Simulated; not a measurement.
## Sn3O2, before and after

The guess for Sn3O2 was proposed by analogy with related compounds (I4/mmm, No. 139). Its size is a guess.

start.xyz

```xyz
5
Lattice="-1.9000 1.9000 6.7500 1.9000 -1.9000 6.7500 1.9000 1.9000 -6.7500" Properties=species:S:1:pos:R:3 pbc="T T T"
Sn    0.0000    0.0000    8.9775
Sn    0.0000    0.0000    4.5225
Sn    0.0000    0.0000    0.0000
O     1.9000    0.0000    3.3750
O     0.0000    1.9000    3.3750
```

The calculation used DFT PBE, scalar-relativistic, plane waves, PAW. Cutoff 420 eV, Gaussian smearing, Γ-centred meshes. Cell and atoms relax first on a coarse mesh, the cell is then made exact in the group found at 0.06 to 0.08 Å, and last on a converged mesh; the steps can't lower the symmetry of their start. No spin polarisation.

end.xyz

```xyz
5
Lattice="-1.8749 1.8749 6.7894 1.8749 -1.8749 6.7894 1.8749 1.8749 -6.7894" Properties=species:S:1:pos:R:3 pbc="T T T"
Sn    0.0000    0.0000    8.9676
Sn    0.0000    0.0000    4.6112
Sn    0.0000    0.0000    0.0000
O     1.8749    0.0000    3.3947
O     0.0000    1.8749    3.3947
```

The symmetry stays I4/mmm (No. 139). The volume per atom shrinks by 2.1 %, from 19.5 to 19.1 Å³. The shortest distance goes from 2.22 Å (Sn–O) to 2.23 Å (Sn–O).

```yaml
Volume_per_atom: 19.09 Å³
Density: 6.75 g/cm³
Formation_energy: −0.82 eV/atom
Gap_on_the_12×12×12_mesh_of_the_5-atom_cell: 0 eV (a metal)
```

Formation energies are uncorrected and refer to the elements' standard structures at the same level (O₂ as a molecule). The references include grey tin.

The last run used Gaussian smearing of 0.10 eV. A structure relaxed within its symmetry needn't be a true minimum. Another cell of the same search, in P4/nmm, lies 98 meV/atom lower, so this cell isn't the stable form at this level.

Cost: 3 of the runs behind this (PBE cell relaxation; inputs of 5 to 10 atoms) took 26 s to 3.7 min of wall time each, on one thread of Arm Neoverse V2. Launch command: `dft run input.yaml --threads 1 --pin off --max-ram 2560MiB --backend cpu --events-out ev --progress --plain --runs-dir out`. The hosts were shared with other jobs. The program was a development build.
